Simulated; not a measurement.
**Cs2PdCl4: rattling a relaxed structure**

It was reached by relaxing an invented guess, and it needn't be the stable form of this composition.

All numbers below come from DFT PBE, scalar-relativistic, plane waves, PAW. Plane waves to 420 eV, a k mesh through Γ of 4×4×6 on the computed 7-atom cell and Gaussian smearing (0.02 eV); no spin polarisation.

The cell below (7 atoms, space group P4/mmm (No. 123)) is relaxed within its symmetry.

```yaml
crystal:
  lattice:
    - [7.62683, 0.00000, 0.00000]
    - [0.00000, 7.62683, 0.00000]
    - [0.00000, 0.00000, 4.74552]
  atoms:
    - { symbol: Cs, position: [0.00000, 0.50000, 0.50000] }
    - { symbol: Cs, position: [0.50000, 0.00000, 0.50000] }
    - { symbol: Pd, position: [0.00000, 0.00000, 0.00000] }
    - { symbol: Cl, position: [0.21636, 0.78364, 0.00000] }
    - { symbol: Cl, position: [0.21636, 0.21636, 0.00000] }
    - { symbol: Cl, position: [0.78364, 0.78364, 0.00000] }
    - { symbol: Cl, position: [0.78364, 0.21636, 0.00000] }
```

For the test it was strained at random (σ = 1.5 % a component), the atoms were moved at random (σ = 0.10 Å), and all was relaxed again on a coarse 4×2×2 mesh (in the run’s order of axes) with 0.10 eV smearing, with no symmetry imposed.

**Question.** Does it come back?

**Answer.** It returns, within 1 meV/atom of the unmoved cell on that mesh and with the same symmetry when read at 0.1 Å (C2/m at 0.01 Å, so small strains and shifts remain). So it is stable against the distortions that fit this cell and that this random move excites. Modes that don't fit the cell aren't tested.

Wall-clock times with 7 atoms in the input, where recorded: PBE single point, 4.8 s; PBE cell relaxation (2 runs), 49 to 55 s each. They ran on one thread of Arm Neoverse V2. Launch command: `dft run input.yaml --threads 1 --pin off --max-ram 2560MiB --backend cpu --events-out ev --progress --plain --runs-dir out`. Each time covers all that its run computed. The hosts were shared, so the times are rough. The program was a development build.
